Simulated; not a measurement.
# MoS2 sheet: levels of theory

The task, for MoS2 sheet: compare levels of theory; the runs are relaxing the atoms and single point.

Method: DFT PBE+D3(BJ), scalar-relativistic, plane waves, PAW, and further levels as typed in the inputs.

## 1. The system as given

The structure is hexagonal, space group P-6m2 (No. 187). The conventional cell has a = 3.192 Å, b = 3.192 Å, c = 21.130 Å, α = 90.00°, β = 90.00°, γ = 120.00°. S (site symmetry 3m) is surrounded by 3 Mo at 2.42 Å. Mo (site symmetry -6m2) has 6 S at 2.42 Å as nearest neighbours.

Structure file:

```cif
data_structure
_symmetry_space_group_name_H-M 'P-6m2'
_symmetry_Int_Tables_number 187
_cell_length_a 3.1916
_cell_length_b 3.1916
_cell_length_c 21.1300
_cell_angle_alpha 90.000
_cell_angle_beta 90.000
_cell_angle_gamma 120.000
_cell_volume 186.40
loop_
_atom_site_label
_atom_site_type_symbol
_atom_site_symmetry_multiplicity
_atom_site_Wyckoff_symbol
_atom_site_fract_x
_atom_site_fract_y
_atom_site_fract_z
_atom_site_occupancy
S1 S 2 h 0.33333 0.66667 0.42593 1
Mo1 Mo 1 b 0.00000 0.00000 0.50000 1
```

## 2. Relaxing the atoms: MoS2 sheet, no spin

Input file input.yaml:

```yaml
crystal:
  lattice:
    - [3.1916, 0.0, 0.0]
    - [-1.5958, 2.7640066787, 0.0]
    - [0.0, 0.0, 21.13]
  atoms:
    - { symbol: S, position: [0.6666666667, 0.3333333333, 0.42593469] }
    - { symbol: Mo, position: [0.3333333333, 0.6666666667, 0.5] }
    - { symbol: S, position: [0.6666666667, 0.3333333333, 0.57406531] }
  periodic: [true, true, false]
scf:
  occupations: { method: gaussian, width: 0.02 }
  n_extra_bands: 6
output:
  forces: true
  stress: false
  write_density: true
  write_potential: true
  elf: true
  volumetric_format: npy
kpoints:
  mp_grid: { grid: [12, 12, 1] }
hamiltonian:
  xc: pbe
  dispersion: d3bj
relax:
  f_tol: 0.004
  max_steps: 100
```

Run with:

```
dft run input.yaml --threads 4 --pin off --max-ram 12288MiB --backend cpu --events-out ev --progress --plain --runs-dir out
```

The log of the run:

```text
Warning: crystal.periodic: the lattice vector that does not repeat stood 0.000° off the slab's normal, 21.130 Å along it as the deck builds it. The run solves the slab on a vector along the normal, 30.060 Å long, with every atom where it was (on the deck's vector they left 18.00 Å outside them, and the widest stretch free of ions among them is 1.57 Å). A fractional position that the run reports is one of the run's cell, which starts as this one, and not of the deck's: it goes into a deck with that cell's vectors. The slab on that cell runs as it stands in a deck that lists each atom with its symbol and moment, types crystal.periodic and leaves out crystal.checkpoint, crystal.saddle_side, crystal.structure_sha256, crystal.space_group, crystal.setting, crystal.reduce_to_primitive, crystal.supercell, crystal.defects and each atom's wyckoff. Where those keys changed the vectors of the plane, lay the indices of each lattice_plane and lattice_line anew on these rows. Along the normal they count this vector already. An outside_sphere can name other atoms there (type this run's as sites). In the order of the run's atom list the slab is: crystal.lattice: [[3.1916, 0.0, 0.0], [-1.5958, 2.7640066787, 0.0], [0.0, -0.0, 30.060000001200002]]; position: [0.6666666666999999, 0.3333333332999999, 0.29940119758285816]; position: [0.3333333333, 0.6666666666999999, 0.3514637391742595]; position: [0.6666666666999999, 0.3333333332999999, 0.4035262807656609];
Warning: RAYON_NUM_THREADS=4 ignored (pool sized by the plan → 4); use --threads N
crystal.periodic: the lattice vector that does not repeat stood 0.000° off the slab's normal, 21.130 Å along it as the deck builds it. The run solves the slab on a vector along the normal, 30.060 Å long, with every atom where it was (on the deck's vector they left 18.00 Å outside them, and the widest stretch free of ions among them is 1.57 Å). A fractional position that the run reports is one of the run's cell, which starts as this one, and not of the deck's: it goes into a deck with that cell's vectors. The slab on that cell runs as it stands in a deck that lists each atom with its symbol and moment, types crystal.periodic and leaves out crystal.checkpoint, crystal.saddle_side, crystal.structure_sha256, crystal.space_group, crystal.setting, crystal.reduce_to_primitive, crystal.supercell, crystal.defects and each atom's wyckoff. Where those keys changed the vectors of the plane, lay the indices of each lattice_plane and lattice_line anew on these rows. Along the normal they count this vector already. An outside_sphere can name other atoms there (type this run's as sites). In the order of the run's atom list the slab is: crystal.lattice: [[3.1916, 0.0, 0.0], [-1.5958, 2.7640066787, 0.0], [0.0, -0.0, 30.060000001200002]]; position: [0.6666666666999999, 0.3333333332999999, 0.29940119758285816]; position: [0.3333333333, 0.6666666666999999, 0.3514637391742595]; position: [0.6666666666999999, 0.3333333332999999, 0.4035262807656609];
scf.n_extra_bands = 6 over 13 filled bands (N_el = 26.0): the run solves 19 bands
Engine: dft, x86_64-unknown-linux-gnu
Pseudopotentials: kind: paw
Pseudopotential: S, paw, valence charge 6, recommended cutoff 420 eV (normal), S.paw
Pseudopotential: Mo, paw, valence charge 14, recommended cutoff 420 eV (normal), Mo.paw
Functional definition: PBE
  parameter kappa = 0.804
  parameter beta = 0.06672455060314922
  exchange = pbe_x(kappa = kappa, mu = beta*pi^2/3)
  correlation = pbe_c(beta = beta)
Crystal: 3 atoms, lattice volume = 265.177 Å³
Basis set: ecut = 420 eV, 5273 PW (Γ), exchange–correlation on 48×48×432 points (8 copies of the dense FFT grid, shifted against one another)
Bands: 19, of which v1, the nominal top of the filled ones, is band 13 counted from 1 (12 counted from 0)
Symmetry: 12 space group operations
Space group: P-6m2 (ITA 187), of the structure as read, at distance tolerance 6.4e-5 Å
k-points: 19 of 144 (time reversal used)
Non-local potential: S, projectors of the file, l = 0: 2, l = 1: 2, l = 2: 2
Non-local potential: Mo, projectors of the file, l = 0: 3, l = 1: 2, l = 2: 2, l = 3: 1
PAW form: soft (Blöchl's): semilocal exchange-correlation on the pseudo side does not see the compensation charge
PAW one-centre angular grid: S, 110 points (default); XC on 64 Gauss nodes
PAW one-centre angular grid: Mo, 590 points (default); XC on 64 Gauss nodes
Initial density: superposition of atomic densities (neutral atoms: chi_scale 0, normalization atom), corrected by the library's trained network
Initial wavefunctions: pseudopotential atomic-orbital guess
Functional: x = pbe(κ = 0.804, μ = 0.2195149727645171), c = pbe(β = 0.06672455060314922)
SCF iter   1: F=—  HF=-6763.740250 eV  |F-HF|=—  |Δ(HF+E_count)|=         —  Δρ=2.41e-3  dr2=4.42e-3  ethr=1.77e-3  ⟨swp⟩=16.9  Hψ=3867  notcnv=0
preconditioner: auto → none  [insulator: Δε(μ)=1.627 eV  Ē_g=9.351 eV  σ=0.020 eV  W_gap=1.00  n_scr=16 (ndim 8)  ℏωp=9.7 eV  f_vac=0.766  D(μ)=0.00/eV (n_scr^D=0)  ε∞_Penn≈2.1]
SCF iter   2: F=—  HF=-6763.747348 eV  |F-HF|=—  |Δ(HF+E_count)|=   7.10e-3  Δρ=1.44e-3  dr2=4.91e-3  ethr=1.70e-5  ⟨swp⟩=3.8  Hψ=1129  notcnv=0  defer=37
SCF iter   3: F=—  HF=-6763.749947 eV  |F-HF|=—  |Δ(HF+E_count)|=   2.60e-3  Δρ=1.36e-3  dr2=1.10e-2  ethr=1.70e-5  ⟨swp⟩=3.6  Hψ=749  notcnv=0  defer=37
SCF iter   4: F=—  HF=-6763.748749 eV  |F-HF|=—  |Δ(HF+E_count)|=   1.20e-3  Δρ=7.31e-4  dr2=5.87e-4  ethr=1.70e-5  ⟨swp⟩=2.3  Hψ=502  notcnv=0  defer=37
SCF iter   5: F=—  HF=-6763.749611 eV  |F-HF|=—  |Δ(HF+E_count)|=   8.61e-4  Δρ=6.51e-5  dr2=2.85e-5  ethr=2.26e-6  ⟨swp⟩=3.6  Hψ=785  notcnv=0  defer=37
SCF iter   6: F=—  HF=-6763.749603 eV  |F-HF|=—  |Δ(HF+E_count)|=   7.61e-6  Δρ=1.83e-5  dr2=4.09e-7  ethr=1.10e-7  ⟨swp⟩=2.9  Hψ=585  notcnv=0  defer=37
SCF iter   7: F=-6763.749604 eV  HF=-6763.749604 eV  |F-HF|=2.74e-8  |Δ(HF+E_count)|=   6.52e-7  Δρ=3.05e-6  dr2=4.90e-8  ethr=1.54e-9  ⟨swp⟩=16.1  Hψ=3482  notcnv=0
SCF 1 converged in 7 iterations: F = -6763.749604 eV  dr2 = 4.90e-8
relax step   1: F+E_penalty+E_count = -6763.74960369 eV  Δ(F+E_penalty+E_count) = +0.000e0 eV  max|allowed force component| = 1.860e-1 eV/Å  Δτ_max = 0.0000 Å  (7 SCF iters, dr2 threshold 4.00e-7 eV, accepted)
Initial density: handed on by an earlier stage of this run
Initial wavefunctions: those handed on with the density
iter 1 solved again at ethr=4.31e-6 eV; its pass at ethr=3.10e-3 eV (dr2=1.12e-3 eV) is discarded
SCF iter   1: F=—  HF=-6763.751195 eV  |F-HF|=—  |Δ(HF+E_count)|=         —  Δρ=5.61e-4  dr2=1.15e-3  ethr=4.31e-6  ⟨swp⟩=3.1  Hψ=1610  notcnv=0  defer=37
preconditioner: auto → none  [insulator: Δε(μ)=1.533 eV  Ē_g=9.420 eV  σ=0.020 eV  W_gap=1.00  n_scr=16 (ndim 8)  ℏωp=9.7 eV  f_vac=0.768  D(μ)=0.00/eV (n_scr^D=0)  ε∞_Penn≈2.1]
SCF iter   2: F=—  HF=-6763.751591 eV  |F-HF|=—  |Δ(HF+E_count)|=   3.95e-4  Δρ=7.03e-4  dr2=3.99e-3  ethr=4.31e-6  ⟨swp⟩=3.4  Hψ=764  notcnv=0  defer=37
SCF iter   3: F=—  HF=-6763.751065 eV  |F-HF|=—  |Δ(HF+E_count)|=   5.25e-4  Δρ=2.40e-4  dr2=3.23e-4  ethr=4.31e-6  ⟨swp⟩=3.3  Hψ=718  notcnv=0  defer=37
SCF iter   4: F=—  HF=-6763.751026 eV  |F-HF|=—  |Δ(HF+E_count)|=   3.90e-5  Δρ=6.84e-5  dr2=1.36e-5  ethr=1.24e-6  ⟨swp⟩=2.3  Hψ=514  notcnv=0  defer=37
SCF iter   5: F=-6763.751026 eV  HF=-6763.751026 eV  |F-HF|=1.82e-8  |Δ(HF+E_count)|=   7.85e-7  Δρ=1.69e-5  dr2=3.18e-7  ethr=8.32e-9  ⟨swp⟩=15.4  Hψ=3939  notcnv=0
SCF 2 converged in 5 iterations: F = -6763.751026 eV  dr2 = 3.18e-7
relax step   2: F+E_penalty+E_count = -6763.75102565 eV  Δ(F+E_penalty+E_count) = -1.422e-3 eV  max|allowed force component| = 9.275e-2 eV/Å  Δτ_max = 0.0149 Å  (5 SCF iters, dr2 threshold 2.16e-6 eV, accepted)
SCF iter   1: F=—  HF=-6763.751472 eV  |F-HF|=—  |Δ(HF+E_count)|=         —  Δρ=1.79e-4  dr2=1.22e-4  ethr=4.75e-6  ⟨swp⟩=3.2  Hψ=1035  notcnv=0  defer=37
preconditioner: auto → none  [insulator: Δε(μ)=1.571 eV  Ē_g=9.406 eV  σ=0.020 eV  W_gap=1.00  n_scr=16 (ndim 8)  ℏωp=9.7 eV  f_vac=0.767  D(μ)=0.00/eV (n_scr^D=0)  ε∞_Penn≈2.1]
SCF iter   2: F=—  HF=-6763.751539 eV  |F-HF|=—  |Δ(HF+E_count)|=   6.68e-5  Δρ=2.30e-4  dr2=4.29e-4  ethr=4.70e-7  ⟨swp⟩=3.5  Hψ=929  notcnv=0  defer=37
SCF iter   3: F=—  HF=-6763.751482 eV  |F-HF|=—  |Δ(HF+E_count)|=   5.61e-5  Δρ=7.63e-5  dr2=3.50e-5  ethr=4.70e-7  ⟨swp⟩=2.6  Hψ=553  notcnv=0  defer=37
SCF iter   4: F=—  HF=-6763.751478 eV  |F-HF|=—  |Δ(HF+E_count)|=   4.49e-6  Δρ=2.17e-5  dr2=1.58e-6  ethr=1.34e-7  ⟨swp⟩=2.2  Hψ=479  notcnv=0  defer=37
SCF iter   5: F=-6763.751478 eV  HF=-6763.751478 eV  |F-HF|=2.98e-10  |Δ(HF+E_count)|=   5.61e-8  Δρ=5.08e-6  dr2=2.59e-8  ethr=2.07e-9  ⟨swp⟩=16.4  Hψ=3513  notcnv=0
SCF 3 converged in 5 iterations: F = -6763.751478 eV  dr2 = 2.59e-8
relax step   3: F+E_penalty+E_count = -6763.75147784 eV  Δ(F+E_penalty+E_count) = -4.522e-4 eV  max|allowed force component| = 1.202e-4 eV/Å  Δτ_max = 0.0049 Å  (5 SCF iters, dr2 threshold 5.38e-7 eV, accepted)
iter 1 solved again at ethr=1.02e-10 eV; its pass at ethr=3.10e-3 eV (dr2=2.65e-8 eV) is discarded
SCF iter   1: F=—  HF=-6763.751450 eV  |F-HF|=—  |Δ(HF+E_count)|=         —  Δρ=5.16e-6  dr2=2.65e-8  ethr=1.02e-10  ⟨swp⟩=1.6  Hψ=1203  notcnv=0  defer=37
preconditioner: auto → none  [insulator: Δε(μ)=1.569 eV  Ē_g=9.405 eV  σ=0.020 eV  W_gap=1.00  n_scr=16 (ndim 8)  ℏωp=9.7 eV  f_vac=0.767  D(μ)=0.00/eV (n_scr^D=0)  ε∞_Penn≈2.1]
SCF iter   2: F=-6763.751478 eV  HF=-6763.751478 eV  |F-HF|=1.03e-9  |Δ(HF+E_count)|=   2.74e-5  Δρ=2.40e-6  dr2=5.32e-9  ethr=6.15e-11  ⟨swp⟩=12.2  Hψ=3368  notcnv=0
SCF 4 converged in 2 iterations: F = -6763.751478 eV  dr2 = 5.32e-9
relax step   4: F+E_penalty+E_count = -6763.75147784 eV  Δ(F+E_penalty+E_count) = -1.453e-9 eV  max|allowed force component| = 1.523e-4 eV/Å  Δτ_max = 0.0000 Å  (2 SCF iters, accepted)
NSCF: frozen V_eff on 19 k-points
the band table was solved once a step of the walk had ended and its energy, with any forces and stress, was formed, with the checks that follow a solve (3851 applications of the Hamiltonian). They found nothing against the state; the energy, forces and stress were not computed again (output.eigenvalues in the input reference)
SCF converged after 2 iterations
Free energy (F): -6763.751478 eV
Harris-Foulkes:  -6763.751478 eV  (|F-HF|=1.03e-9)
Internal energy: -6763.751478 eV  (E = F + TS)
E sigma→0 (E₀):  -6763.751478 eV
Fermi energy:    -5.124641 eV
--- Per-component energies (eV) ---
  E_band       = -576.469380
  E_kinetic    = 654.975906
  E_local      = -44033.183217  (includes V_loc(G=0)·N_el)
  E_nonlocal   = 199.072855
  E_hartree    = 21580.155762
  E_xc         = -378.052257
  E_vxc        = -404.365529  (∫ρ·V_xc dr)
  E_paw        = -4401.481675  (= ΣΔE_a)
  E_vpaw       = -153.280675  (= ΣTr[D̂ρ^β])
  E_aug_tail   = 0.000042  (compensation charges beyond the density's cutoff)
  E_ewald      = 19615.697543
  E_disp       = -0.936438  (pairwise vdW)
  E_smearing   = -0.000000  (= −TS)
  E_closure    = 0.000000  (closes the sum)
  Σ components = -6763.751478   (vs F -6763.751478, Δ=0.00e0)
--- Forces (eV/Å), atoms counted from 1 ---
  atom   1  S     -0.00000000     0.00000000    -0.00015226
  atom   2  Mo    -0.00000000     0.00000000     0.00000000
  atom   3  S     -0.00000000     0.00000000     0.00015226
  max |Σ_I F_I| component: 7.40e-17 eV/Å
--- Band table (eV; the first three rows and the last of 19) ---
  k-point 0: bands = ["-66.8298", "-40.9618", "-40.7663", "-40.7663", "-20.0295", "-18.7026", "-11.5416", "-8.6047", "-8.6047", "-7.6785", "-7.4954", "-7.4954", "-5.9093", "-3.2118", "-3.2118", "-2.9449", "-2.9449", "-0.5283", "-0.3536"]
  k-point 1: bands = ["-66.8274", "-40.9569", "-40.7912", "-40.7719", "-19.9283", "-18.6619", "-11.4266", "-8.8289", "-8.4986", "-8.2051", "-7.6563", "-7.1211", "-5.9655", "-3.3429", "-3.2151", "-3.0604", "-3.0323", "-0.3375", "-0.2189"]
  k-point 2: bands = ["-66.8208", "-40.9436", "-40.8586", "-40.7873", "-19.6407", "-18.5464", "-11.1384", "-9.3416", "-8.8529", "-8.2023", "-8.0361", "-7.0144", "-6.2107", "-3.6339", "-3.3930", "-3.3302", "-2.6187", "0.0814", "0.1742"]
  k-point 18: bands = ["-66.7891", "-41.0394", "-40.9967", "-40.8796", "-17.9315", "-17.8313", "-11.3380", "-10.5148", "-10.0034", "-9.5044", "-8.7985", "-8.0648", "-5.9822", "-4.3398", "-2.8555", "-2.4233", "-1.1218", "1.2341", "1.6502"]
--- Relaxed structure (4 steps of the walk, 4 accepted, 0 SCFs on fresh bases) ---
  F+E_penalty+E_count = -6763.75147784 eV   max|allowed force component| = 1.523e-4 eV/Å
  cell:  # Å, volume = 265.1774 Å³
    - [3.1915999999893687, 0.0, 0.0]
    - [-1.5957999999946844, 2.7640066787092072, 0.0]
    - [0.0, 0.0, 30.060000001200002]
  atoms:
    - { symbol: S, position: [0.6666666666666665, 0.33333333333333326, 0.2997350787136053] }
    - { symbol: Mo, position: [0.33333333333333337, 0.6666666666666667, 0.35146373917425944] }
    - { symbol: S, position: [0.6666666666666665, 0.33333333333333326, 0.40319239963491366] }
```

It took 9.8 s on 4 threads of Intel Xeon Platinum 8375C at 2.90GHz (Ice Lake), shared host; peak memory 0.62 GiB.

Step by step:

| step | energy from step 1 (eV/cell) | largest force component (eV/Å) |
| --- | --- | --- |
| 1 | 0.0000 | 0.1860 |
| 2 | -0.0014 | 0.0927 |
| 3 | -0.0019 | 0.0001 |
| 4 | -0.0019 | 0.0002 |

Step 1 is the start.

Density in a lattice plane of the grid's cell (edges 3.19 and 30.06 Å, at 0.333 of the third edge), which holds S.

Ten even steps from ' ' (0.00 e/Å³) to '@' (1.11 e/Å³):
```
            
            
            
            
            
            
            
            
            
            
        ..  
--..==@@::@@
==%%==::::::
--..--@@..@@
            
            
            
            
            
            
```
Columns run along the first of these edges and rows up along the second, over one cell in 6 and 20 even steps from the bottom left corner. Atoms in the plane (fractional): S at (0.67, 0.30), S at (0.67, 0.40).

ELF in the same plane.

Values, 12 rows by 6 columns:
```
0.00 0.00 0.00 0.00 0.00 0.00
0.00 0.00 0.00 0.00 0.00 0.00
0.00 0.00 0.00 0.00 0.00 0.00
0.00 0.00 0.00 0.00 0.00 0.00
0.00 0.00 0.00 0.00 0.00 0.00
0.00 0.00 0.00 0.02 0.04 0.02
0.67 0.11 0.66 0.85 0.68 0.85
0.22 0.17 0.24 0.56 0.61 0.55
0.20 0.01 0.22 0.74 0.84 0.73
0.00 0.00 0.00 0.00 0.00 0.00
0.00 0.00 0.00 0.00 0.00 0.00
0.00 0.00 0.00 0.00 0.00 0.00
```
Columns run along the first of these edges and rows up along the second, over one cell in 6 and 12 even steps from the bottom left corner. Atoms in the plane (fractional): S at (0.67, 0.30), S at (0.67, 0.40).

Both are smooth fields of the valence electrons: close to the nuclei they are not physical.

Outside the cores ELF peaks at 0.95 beside S, off the lines to its neighbours, 0.9 Å from S; 0.86 on the S–Mo line, 0.8 Å from S.

(Part 1 of 2 ends here.)
